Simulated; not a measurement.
The calculation used DFT PBE, scalar-relativistic, plane waves, PAW. All cells share a 420 eV cutoff and Γ-centred k meshes spaced at most about 0.3 Å⁻¹ (about 0.25 or finer for metals, 2π included). Spin is collinear.

All energies are static (0 K, no zero-point motion).

Question: Order these relaxed structures of ZrVTe₃ by energy, lowest first, with the energy over the lowest of them.
A.
(parallel moments up to 3.6 μB, with smaller opposite ones on Te)
```cif
data_structure
_symmetry_space_group_name_H-M 'Pm-3m'
_symmetry_Int_Tables_number 221
_cell_length_a 5.5744
_cell_length_b 5.5744
_cell_length_c 5.5744
_cell_angle_alpha 90.000
_cell_angle_beta 90.000
_cell_angle_gamma 90.000
_cell_volume 173.22
loop_
_atom_site_label
_atom_site_type_symbol
_atom_site_symmetry_multiplicity
_atom_site_Wyckoff_symbol
_atom_site_fract_x
_atom_site_fract_y
_atom_site_fract_z
_atom_site_occupancy
Zr1 Zr 1 b 0.50000 0.50000 0.50000 1
V1 V 1 a 0.00000 0.00000 0.00000 1
Te1 Te 3 c 0.00000 0.50000 0.50000 1
```

B.
(parallel moments up to 1.8 μB)
```cif
data_structure
_symmetry_space_group_name_H-M 'Pm-3m'
_symmetry_Int_Tables_number 221
_cell_length_a 5.2125
_cell_length_b 5.2125
_cell_length_c 5.2125
_cell_angle_alpha 90.000
_cell_angle_beta 90.000
_cell_angle_gamma 90.000
_cell_volume 141.63
loop_
_atom_site_label
_atom_site_type_symbol
_atom_site_symmetry_multiplicity
_atom_site_Wyckoff_symbol
_atom_site_fract_x
_atom_site_fract_y
_atom_site_fract_z
_atom_site_occupancy
Zr1 Zr 1 b 0.50000 0.50000 0.50000 1
V1 V 1 a 0.00000 0.00000 0.00000 1
Te1 Te 3 d 0.00000 0.00000 0.50000 1
```

Answer: B (0 meV/atom), A (48 meV/atom). Forms: B cubic perovskite type, Pm-3m; A cubic perovskite type, Pm-3m. Counting Te atoms around V and Zr (those within 1.25 times the shortest such distance or 1.15 times the sum of covalent radii, 1.27 where that leaves under three; the shortest distance is added where it exceeds 1.18 times the sum of covalent radii): B has Zr 12, V 6; A has Zr 6, V 12 from 3.9 Å. Both come from invented guesses. The lowest form computed isn't among them: it has space group P2_1/m (No. 11), 29.0 Å³/atom and lies 0.88 eV/atom below the best shown. Even the lowest of the cells shown lies +0.30 eV/atom against the elements.

These runs have no spin–orbit coupling, which can matter for Te. Another magnetic order may lie lower. Cells relaxed within their symmetry can be saddle points. Some candidate types were left out of the draw beforehand, so a known form may be missing.
